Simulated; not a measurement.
Formation energy of YbNi2 in the MgCu2-type structure

Computed with an electronic-structure code (plane waves, PAW, 500 eV cutoff): r²SCAN, scalar-relativistic, collinear spin, Γ-centred 8×8×8 mesh, 0.05 eV Gaussian smearing. The datasets are the program's generated set soft_2.

The start was a prototype's sites filled with these elements; the Crystallography Open Database holds the compound in this structure.

The structure is cubic, space group Fd-3m (No. 227). Conventional cell: a = 7.052 Å, b = 7.052 Å, c = 7.052 Å, α = 90.00°, β = 90.00°, γ = 90.00°. Around Yb (site symmetry -43m) lie 12 Ni at 2.92 Å and 4 Yb at 3.05 Å. Ni (site symmetry -3m) is surrounded by 6 Ni at 2.49 Å. (Shells end 15 % past the nearest neighbour.)

The elements were computed in their standard states with the same datasets, cutoff and functional. The compound's run is ferromagnetic, with site spin moments Yb 0.15; Ni 0.26 μB. Total energies depend on the potentials used, so only differences within one code and one set of settings carry meaning.

Energy of the relaxed cell (6 atoms, smearing extrapolated to zero): -50994.725 eV. Elements, in eV/atom: Yb -13805.836, Ni -5845.289.

Question: What is the formation energy?

Answer: [-50994.725 − (2 × -13805.836 + 4 × -5845.289)] / 6 = -0.32 eV/atom, or -30 kJ per mole of atoms.

The value is for 0 K, without zero-point energy. A negative value shows stability against the elements alone, not against other compounds or structures.

Without a U the 4f levels of Yb lie too near the Fermi level, so their share of the states there, and what hangs on it, is overstated. Scalar-relativistic only: spin–orbit splittings of the heavy atoms' levels are missing. The run wasn't fully tested for a lower electronic state. Site moments are of spin, integrated over atomic spheres.

Time and hardware: the run behind this (6 atoms in its input, 2 SCF iterations) took 67 s (wall time) on 4 threads of Arm Neoverse V2, with a peak memory of 1.3 GiB. Command: `dft run input.yaml --threads 4 --pin off --max-ram 7168MiB --backend cpu --events-out ev --progress --plain --runs-dir out`. The host was shared, and the program was a development build.
